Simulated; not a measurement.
The cell is wurtzite CdO; cell and atoms were relaxed with r2SCAN. It is hexagonal, P6_3mc (No. 186); conventional cell a = 3.650 Å, c = 5.635 Å, 16.25 Å³ an atom. Cd has 4 O at 2.19–2.22 Å; O has 4 Cd at 2.19–2.22 Å.

```cif
data_structure
_symmetry_space_group_name_H-M 'P 1'
_symmetry_Int_Tables_number 1
_cell_length_a 3.6501
_cell_length_b 3.6501
_cell_length_c 5.6350
_cell_angle_alpha 90.000
_cell_angle_beta 90.000
_cell_angle_gamma 120.000
_cell_volume 65.02
loop_
_atom_site_label
_atom_site_type_symbol
_atom_site_fract_x
_atom_site_fract_y
_atom_site_fract_z
_atom_site_occupancy
Cd1 Cd 0.33333 0.66667 0.99052 1
Cd2 Cd 0.66667 0.33333 0.49052 1
O1 O 0.33333 0.66667 0.38448 1
O2 O 0.66667 0.33333 0.88448 1
```

The questions ask for values computed with a PAW code on this geometry. (Calculated; non-magnetic; the phase may be known or hypothetical.)

**Question.** What gap does PBE give, and where are the band edges?

**Answer.** PBE gives a gap of zero: filled and empty bands touch at Γ.

**Question.** How does the gap change from PBE to LDA (12×12×4)?

**Answer.** LDA gives a gap of zero: filled and empty bands touch at Γ.

**Question.** How does the gap change from PBE to PBE+SOC (12×12×4)?

**Answer.** With PBE+SOC the gap is 0.05 eV and direct, at Γ. (With 0.02 eV of smearing so small a gap leaves both edges partly filled, and it could close between the points sampled.)

**Question.** What does r2SCAN give for the gap (12×12×4 mesh)?

**Answer.** r2SCAN gives a direct gap of 0.18 eV at Γ.

**Question.** How does the gap change from PBE to HSE06 (6×6×4)?

**Answer.** With HSE06 the gap is 1.12 eV and direct, at Γ.

Only the levels marked +SOC include spin-orbit coupling.

The meshes of the hybrids are coarse, so their gaps aren't converged to the digits shown.

Gaps under 0.1 eV (PBE+SOC) can't be told from a closed one: the bands may be in normal order or already inverted, which a gap's size doesn't show.

Timing: 7 timed runs behind this (inputs of 4 atoms) took 11 s to 2.8 min of wall time each (median 65 s), on 2 threads of Arm Neoverse N1. For example: LDA single point, 11 s; PBE band structure, 18 s; r2SCAN single point, 23 s; PBE relaxation, 90 s; r2SCAN relaxation, 1.8 min; HSE06 single point, 2.8 min. Launch command: `dft run input.yaml --threads 2 --pin off --max-ram 2211MiB --backend cpu --events-out ev --progress --plain --runs-dir out`. This isn't a like-for-like benchmark. The hosts were shared with other jobs. The program was a development build.
